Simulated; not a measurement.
Bi started on a Si site next to a Si vacancy in α-quartz SiO2, 71 atoms, charge −2

All numbers below come from DFT, PBEsol, PAW, plane waves.

Command:

```sh
dft run in.yaml --threads 8 --pin off --max-ram 118750MiB --runs-dir r --events-out ev --progress --plain --backend cuda --devices 0, --max-vram 170GiB
```

The input less its lattice and atoms (starting moments on atoms near the defect: 1 μB in all):

```yaml
crystal:
  symmetry: { detect: false }
kpoints:
  mp_grid: { grid: [1, 1, 1], shift: [0.25, 0.25, 0.25] }
hamiltonian:
  xc: pbesol
total_charge: -2
magnetization:
  spin_polarized: true
scf:
  occupations: { method: fermi_dirac, width: 0.01 }
relax:
  f_tol: 0.03
  max_steps: 80
  escape_saddle: false
  adjacent_minimum: "off"
output:
  forces: true
  eigenvalues: true
  populations: true
  charged_corrections: { epsilon: 4.5 }
```

Start:

```xyz
71
Lattice="9.9016 0.0000 0.0000 -4.9508 8.5751 0.0000 0.0000 0.0000 10.8859" Properties=species:S:1:pos:R:3 pbc="T T T"
Si   -2.6613    8.5339    1.7880
Si   -0.1252    4.2936    1.8107
Si   -0.1281    4.2924    7.2425
Si    2.3582    8.5720    1.8446
Si    7.2664    0.0062    7.2623
Si    4.8115    4.2864    1.7802
Si    4.8180    4.2796    7.2572
Si   -1.1666    2.0555    3.6230
Si   -1.1649    2.0179    9.0677
Si   -3.6141    6.3171    3.6865
Si   -3.6357    6.2986    9.1207
Si    3.8027    2.0414    3.6065
Si    3.7897    2.0398    9.0694
Si    1.3028    6.3002    3.6231
Si    1.3047    6.2827    9.0850
Si    1.2939    2.2870   10.8679
Si   -1.1856    6.5302    0.0062
Si   -1.1652    6.5782    5.4590
Si    6.2469    2.2740    0.0109
Si    6.2720    2.2695    5.4316
Si    3.7981    6.5642   10.8724
Si    3.7859    6.5966    5.4441
Bi    1.3332    2.2518    5.4257
O     1.3926    1.1441    1.2124
O     1.3820    1.1738    6.6156
O    -1.0801    5.4317    1.1638
O    -1.1113    5.4532    6.6063
O     6.3556    1.1658    1.1418
O     6.3210    1.1201    6.6042
O     3.8462    5.4538    1.1722
O     3.8646    5.4230    6.6131
O     3.2557    0.6287    2.9983
O     3.2550    0.6430    8.4295
O     0.7678    4.8969    3.0041
O     0.7789    4.9151    8.4021
O     8.1918    0.6258    3.0074
O     8.2068    0.6709    8.4485
O     5.7434    4.9087    2.9501
O     5.7675    4.9050    8.4146
O     2.7793    2.5143    4.7529
O     2.7473    2.5226   10.2309
O     0.2676    6.7647    4.7638
O     0.3016    6.8199   10.2273
O     7.7146    2.5002    4.8252
O     7.7039    2.5276   10.2118
O     5.2403    6.8127    4.7910
O     5.2678    6.7921   10.2347
O     0.3199    1.7485    4.3057
O     0.3607    1.7446    9.7236
O    -2.1939    6.0654    4.2593
O    -2.1553    6.0241    9.7083
O     5.2683    1.7402    4.2788
O     5.2274    1.7546    9.7129
O     2.7476    6.0879    4.2872
O     2.7674    6.0692    9.7279
O    -1.1197    3.1642    2.4726
O    -1.0875    3.1739    7.9010
O    -3.5552    7.4098    2.4635
O    -3.5746    7.4330    7.9275
O     3.8618    3.1783    2.4545
O     3.8900    3.1467    7.9031
O     1.3675    7.4419    2.4499
O     1.3753    7.4471    7.8925
O     0.7963    3.6600    0.6842
O     0.8115    3.6743    6.0538
O    -1.6786    7.9989    0.6414
O    -1.6871    7.9077    6.1093
O     5.7300    3.6774    0.6594
O     5.7486    3.6698    6.1018
O     3.3045    7.9581    0.6318
O     3.2569    7.9512    6.1092
```

Steps:

| step | energy less the first (eV) | largest force component (eV/Å) |
| --- | --- | --- |
| start | 0.000 | 21.767 |
| 1 | -11.414 | 7.294 |
| 2 | -15.172 | 2.786 |
| 3 | -16.651 | 1.750 |
| 4 | -17.379 | 0.994 |
| 5 | -17.927 | 1.554 |
| 6 | -18.467 | 2.404 |
| 7 | -19.163 | 2.877 |
| 8 | -19.691 | 1.634 |
| 9 | -20.161 | 1.030 |
| 10 | -20.467 | 0.520 |
| 11 | -20.618 | 0.659 |
| 12 | -20.670 | 0.578 |
| 13 | -20.744 | 0.330 |
| 14 | -20.765 | 0.595 |
| 15 | -20.805 | 0.160 |
| 16 | -20.818 | 0.477 |
| 17 | -20.875 | 0.153 |
| 18 | -20.909 | 0.176 |
| 19 | -20.920 | 0.123 |
| 20 | -20.927 | 0.117 |
| 21 | -20.933 | 0.071 |
| 22 | -20.937 | 0.046 |
| 23 | -20.940 | 0.048 |
| 24 | -20.942 | 0.034 |
| 25 | -20.944 | 0.039 |
| 26 | -20.946 | 0.031 |
| 27 | -20.947 | 0.030 |

End:

```xyz
71
Lattice="9.9016 0.0000 0.0000 -4.9508 8.5751 0.0000 0.0000 0.0000 10.8859" Properties=species:S:1:pos:R:3 pbc="T T T"
Si    2.3949    0.1023    1.8005
Si   -0.1068    4.3430    1.8686
Si   -0.1032    4.2625    7.2056
Si    7.3080    0.0049    1.7274
Si    7.3258    0.0530    7.2102
Si    4.6143    4.2767    1.8564
Si    5.0016    4.3359    7.1565
Si   -0.9443    1.9549    3.5847
Si    8.5215    2.2253    9.0808
Si   -3.5754    6.3073    3.5108
Si   -3.6023    6.2763    9.1233
Si    3.8915    2.0188    3.7577
Si    3.6234    2.1068    8.8943
Si    1.2746    6.4119    3.6379
Si    1.3091    6.3561    9.0273
Si    1.2429    2.3809   10.8799
Si   -1.0729    6.6627    0.0035
Si   -1.2591    6.6098    5.3208
Si    5.9849    2.1926   10.8094
Si    6.4241    2.2548    5.2928
Si    3.7418    6.4815    0.0059
Si    3.8681    6.6298    5.4049
Bi    1.6177    1.2278    6.0850
O     1.4328    1.1747    1.0645
O     1.0016    0.1167    8.6487
O    -1.0184    5.4697    1.1077
O    -0.9192    5.4263    6.4035
O     6.3038    1.0524    1.0198
O     6.3650    1.0871    6.4297
O     3.6334    5.4001    1.2078
O     4.0501    5.4775    6.5182
O     3.3589    0.7221    2.9304
O     3.0161    1.0230    7.9249
O     0.7581    4.9933    3.0671
O     0.6581    5.0096    8.4739
O     8.1947    0.6756    2.8776
O     8.1165    0.7915    8.4188
O     5.7293    4.9832    2.7860
O     6.0767    4.9855    8.2002
O     3.1989    2.2640    5.1613
O     2.5966    2.6343   10.0560
O     0.2060    7.0212    4.6687
O     0.3817    6.9410   10.2329
O     7.9499    2.4473    4.8010
O     7.3580    2.6860   10.1126
O     5.2606    6.8356    4.6213
O     5.2769    6.4693   10.3626
O     0.5066    1.5598    4.0487
O    -0.0260    2.0434    9.9372
O    -2.1445    5.8676    4.1140
O    -2.1042    6.2499    9.6982
O     5.5117    1.8539    4.0064
O     4.9679    1.5996    9.7038
O     2.7107    6.2023    4.3613
O     2.7846    6.0758    9.6532
O    -1.0326    3.1561    2.4444
O    -1.2665    3.3434    7.9363
O    -3.4657    7.4810    2.3957
O    -3.9438    7.4886    8.0067
O     3.7005    3.2857    2.7310
O     4.0523    3.4259    8.0511
O     1.4449    7.4056    2.3637
O     1.4620    7.4482    7.8359
O     0.9382    3.7692    0.7693
O     0.9255    3.3649    6.4201
O    -1.5716    8.0384    0.6712
O    -2.0564    7.8726    5.7959
O     5.3599    3.4952    0.6505
O     5.8612    3.6160    5.9878
O     3.3357    7.9400    0.5811
O     3.4656    8.0137    6.1632
```

Self-consistency was reached.

Time: 23 s of wall time on one NVIDIA GB200 with 8 processor threads, on a host shared with other runs; peak host memory 2 GiB.

Problem. How much energy did the relaxation gain, and which atom moved most?

Solution. 20.95 eV in 27 steps, from a start with small random displacements; atom 25 (O) moved 2.32 Å, the median atom 0.18 Å (drift of the whole cell removed).

The moment started at 1 μB and ended at 1.0 μB; no other spin state is shown. The one k point has no symmetry partners, which can distort the end along one axis.
